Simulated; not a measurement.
Input

```yaml
crystal:
  lattice:
    - [2.9006055617, 0.0, 0.0]
    - [0.0, 2.9006055617, 0.0]
    - [0.0, 0.0, 2.9006055617]
  atoms:
    - { symbol: Hf, position: [0.0, 0.0, 0.0] }
hamiltonian:
  xc: revpbe
  pseudopotentials:
    kind: paw
    paw:
      Hf: "pseudopotentials/Hf.paw"
basis:
  ecutwfc: 420
  fft_grid_basis: typed
kpoints:
  mp_grid: { grid: [12, 12, 12], shift: [0, 0, 0] }
magnetization:
  spin_polarized: false
scf:
  occupations: { method: fermi_dirac, width: 0.1 }
  lower_state_search: "off"
output:
  stress: true
```

Output

```
Engine: dft, aarch64-unknown-linux-gnu
Pseudopotentials: kind: paw
Pseudopotential: Hf, paw, valence charge 26, recommended cutoff 420 eV (normal) 
Functional definition: revPBE
  parameter kappa = 1.245
  parameter beta = 0.06672455060314922
  exchange = pbe_x(kappa = kappa, mu = beta*pi^2/3)
  correlation = pbe_c(beta = beta)
Crystal: 1 atoms, lattice volume = 24.404 Å³
Basis set: ecut = 420 eV, 461 PW (Γ)
Bands: 17, of which v1, the nominal top of the filled ones, is band 13 counted from 1 (12 counted from 0)
Symmetry: 48 space group operations
Space group: Pm-3m (ITA 221), of the structure as read, at distance tolerance 2.9e-5 Å
k-points: 84 of 1728
Non-local potential: Hf, projectors of the file, l = 0: 3, l = 1: 2, l = 2: 2, l = 3: 3
PAW form: soft (Blöchl's): semilocal exchange-correlation on the pseudo side does not see the compensation charge
PAW frozen core: Hf, regenerated for the run's functional, and the local potential with it (the file was generated under x = pbe(κ = 0.804, μ = 0.2195149727645171), c = pbe(β = 0.06672455060314922))
PAW one-centre angular grid: Hf, 590 points (default); XC on 64 Gauss nodes
Initial density: superposition of atomic densities (neutral atoms: chi_scale 0, normalization atom), corrected by the library's trained network
Initial wavefunctions: pseudopotential atomic-orbital guess
Functional: x = revpbe(κ = 1.245, μ = 0.2195149727645171), c = pbe(β = 0.06672455060314922)
SCF iter   1: F=—  HF=-15729.135694 eV  |F-HF|=—  |Δ(HF+E_count)|=         —  Δρ=3.10e-3  dr2=2.07e-3  ethr=1.77e-3  ⟨swp⟩=4.9  Hψ=6186  notcnv=0
SCF iter   2: F=—  HF=-15729.135670 eV  |F-HF|=—  |Δ(HF+E_count)|=   2.49e-5  Δρ=1.77e-3  dr2=7.50e-4  ethr=7.97e-6  ⟨swp⟩=2.1  Hψ=2837  notcnv=0
SCF iter   3: F=—  HF=-15729.135784 eV  |F-HF|=—  |Δ(HF+E_count)|=   1.15e-4  Δρ=5.84e-4  dr2=4.95e-5  ethr=2.89e-6  ⟨swp⟩=2.0  Hψ=2246  notcnv=0
SCF iter   4: F=—  HF=-15729.135613 eV  |F-HF|=—  |Δ(HF+E_count)|=   1.71e-4  Δρ=1.60e-4  dr2=3.45e-6  ethr=1.90e-7  ⟨swp⟩=3.2  Hψ=2912  notcnv=0
SCF iter   5: F=—  HF=-15729.135621 eV  |F-HF|=—  |Δ(HF+E_count)|=   8.09e-6  Δρ=6.55e-5  dr2=7.62e-7  ethr=1.33e-8  ⟨swp⟩=2.0  Hψ=2555  notcnv=0
SCF iter   6: F=-15729.135621 eV  HF=-15729.135621 eV  |F-HF|=9.95e-10  |Δ(HF+E_count)|=   1.11e-7  Δρ=1.29e-5  dr2=3.11e-8  ethr=3.85e-10  ⟨swp⟩=4.1  Hψ=6547  notcnv=0
SCF 1 converged in 6 iterations: F = -15729.135621 eV  dr2 = 3.11e-8
SCF converged after 6 iterations
Free energy (F): -15729.135621 eV
Harris-Foulkes:  -15729.135621 eV  (|F-HF|=9.95e-10)
Internal energy: -15729.080675 eV  (E = F + TS)
E sigma→0 (E₀):  -15729.108148 eV
Entropy (-TS):   -0.054946 eV (-54.946 meV/atom)
Fermi energy:    17.712896 eV
--- Per-component energies (eV) ---
  E_band       = -14.379471
  E_kinetic    = 426.704822
  E_local      = -5473.105471  (includes V_loc(G=0)·N_el)
  E_nonlocal   = -1245.332135
  E_hartree    = 2561.205700
  E_xc         = -300.677750
  E_vxc        = -266.422713  (∫ρ·V_xc dr)
  E_paw        = -6936.891494  (= ΣΔE_a)
  E_vpaw       = 1421.380210  (= ΣTr[D̂ρ^β])
  E_aug_tail   = -0.000001  (compensation charges beyond the density's cutoff)
  E_ewald      = -4760.852177
  E_core_change = -0.132168  (= ΣΔE_core)
  E_smearing   = -0.054946  (= −TS)
  E_closure    = 0.000000  (closes the sum)
  Σ components = -15729.135621   (vs F -15729.135621, Δ=0.00e0)
--- Stress (GPa, compression-positive) ---
        3.206134       0.000000       0.000000
        0.000000       3.206134       0.000000
        0.000000       0.000000       3.206134
  P = ⅓ Tr σ = 3.2061 GPa (32.061 kbar)
```

Timing: the revPBE equation of state behind this needed 1.1 s on 2 threads (processor not recorded). The program was a development build.
